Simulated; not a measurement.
The calculation used DFT PBE, scalar-relativistic, plane waves, PAW. All cells share a 420 eV cutoff and Γ-centred k meshes spaced at most about 0.3 Å⁻¹ (about 0.25 or finer for metals, 2π included). No spin polarisation.

These are static total energies at zero pressure.

Two forms of ScBiTe3S were relaxed alike.

A. Space group P4mm (No. 99), tetragonal, a = 5.187 Å, c = 9.957 Å. Sc is surrounded by 4 Te at 2.91 Å; Bi has 1 Te at 2.73 Å and 1 S at 3.28 Å; Te on a site of symmetry 2mm has 2 S at 2.75 Å and 2 Sc at 2.91 Å; Te on a site of symmetry 4mm is surrounded by 1 Bi at 2.73 Å; around S lie 4 Te at 2.75 Å and 1 Bi at 3.28 Å.

B. Space group P-6m2 (No. 187), hexagonal, a = 6.096 Å, c = 5.144 Å. Around Sc lie 6 Te at 3.12 Å, 3 Bi at 3.52 Å and 3 S at 3.52 Å; Bi is surrounded by 3 Sc at 3.52 Å, 3 S at 3.52 Å and 12 Te at 3.99 Å; Te is surrounded by 4 Te at 3.05 Å, 2 Sc at 3.12 Å, 2 S at 3.12 Å and 4 Bi at 3.99 Å; around S lie 6 Te at 3.12 Å, 3 Sc at 3.52 Å and 3 Bi at 3.52 Å.

Question: Which would you expect to be lower, and how large is the difference?

Answer: A is lower, by 55 meV/atom. A has space group P4mm (No. 99), 44.6 Å³/atom and no gap on its mesh; B has space group P-6m2 (No. 187), 27.6 Å³/atom and no gap. Counting Bi, Sc or Te atoms around S (for each partner element, those within 1.25 times its shortest distance or 1.15 times the sum of covalent radii, where it is the nearest in units of that sum or under 1.3; a plus sign parts groups by distance over the sum of covalent radii; the shortest distance is added where it exceeds 1.18 times the sum of covalent radii), A has S 4+1 and B has S 9 from 3.1 Å. Even the lower one lies +0.04 eV/atom against the reference forms of the elements (uncorrected), so neither is stable at this level. Both come from invented guesses. The lowest form computed isn't among them: it has space group P4/mmm (No. 123), 32.7 Å³/atom and lies 20 meV/atom below the best shown.

Weakly bound directions are ill-defined at this level, which has no dispersion term (P4mm), and this can change margins and order among such cells. Spin–orbit coupling, which can matter for Bi and Te, is left out. Cells relaxed within their symmetry can be saddle points. Some structure types and database cells were kept out of the candidates from the start, so a known form may be missing.
